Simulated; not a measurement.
# Relaxing MgFeC₂O₆

Level of theory: DFT PBEsol, scalar-relativistic, plane waves, PAW. Cutoff 420 eV, Γ-centred k mesh, Gaussian smearing, collinear spin, first started from parallel moments.

MgFeC₂O₆ was placed on the sites of a reported K2NaScF6 cell (Fm-3m, No. 225), with Mg in place of Na, Fe in place of Sc, C in place of K, O in place of F, at a guessed volume.

```yaml
crystal:
  lattice:
    - [0.00000, 3.62327, 3.62327]
    - [3.62327, 0.00000, 3.62327]
    - [3.62327, 3.62327, 0.00000]
  atoms:
    - { symbol: Mg, position: [0.50000, 0.50000, 0.50000] }
    - { symbol: Fe, position: [0.00000, 0.00000, 0.00000] }
    - { symbol: C, position: [0.25000, 0.25000, 0.25000] }
    - { symbol: C, position: [0.75000, 0.75000, 0.75000] }
    - { symbol: O, position: [0.76580, 0.23420, 0.23420] }
    - { symbol: O, position: [0.23420, 0.76580, 0.23420] }
    - { symbol: O, position: [0.23420, 0.76580, 0.76580] }
    - { symbol: O, position: [0.76580, 0.23420, 0.76580] }
    - { symbol: O, position: [0.23420, 0.23420, 0.76580] }
    - { symbol: O, position: [0.76580, 0.76580, 0.23420] }
```

Cell and atoms relax at zero pressure; the relaxation can't lower the symmetry of the start. After a coarse first stage the cell is made exact in the group found at 0.06 Å.

Formation energies are uncorrected and refer to the elements' standard structures at the same level (O₂ as a molecule).

Task: Describe the relaxed structure.

Result: It keeps Fm-3m (No. 225). Conventional cell: a = 7.372 Å. Mg has 6 O at 1.93 Å; Fe is coordinated by 6 O at 1.75 Å; around C lie 12 O at 2.61 Å; O has 1 Fe at 1.75 Å and 1 Mg at 1.93 Å.

```
Mg Fe C O
1.0
     0.00000    3.68599    3.68599
     3.68599    0.00000    3.68599
     3.68599    3.68599    0.00000
Mg Fe C O
1 1 2 6
Direct
  0.50000 0.50000 0.50000
  0.00000 0.00000 0.00000
  0.25000 0.25000 0.25000
  0.75000 0.75000 0.75000
  0.76204 0.23796 0.23796
  0.23796 0.76204 0.23796
  0.23796 0.76204 0.76204
  0.76204 0.23796 0.76204
  0.23796 0.23796 0.76204
  0.76204 0.76204 0.23796
```

Task: What are its volume, energy, gap and moment?

Result: The volume per atom is 10.02 Å³, the density is 3.32 g/cm³ and the energy over the elements is 0.69 eV/atom. The gap on the 10×10×10 mesh is 0 eV (a metal) and the net moment per atom is 0.40 μB. The largest site moment is 1.68 μB.

The final run used a 10×10×10 mesh on its 10-atom cell and 0.10 eV smearing. For metals, differences of a few meV/atom aren't resolved. Symmetry constrained the relaxation, so the result can be a saddle point.

Cost: 3 runs of about 4.2 core-minutes in all, on Arm Neoverse V1 (shared hosts).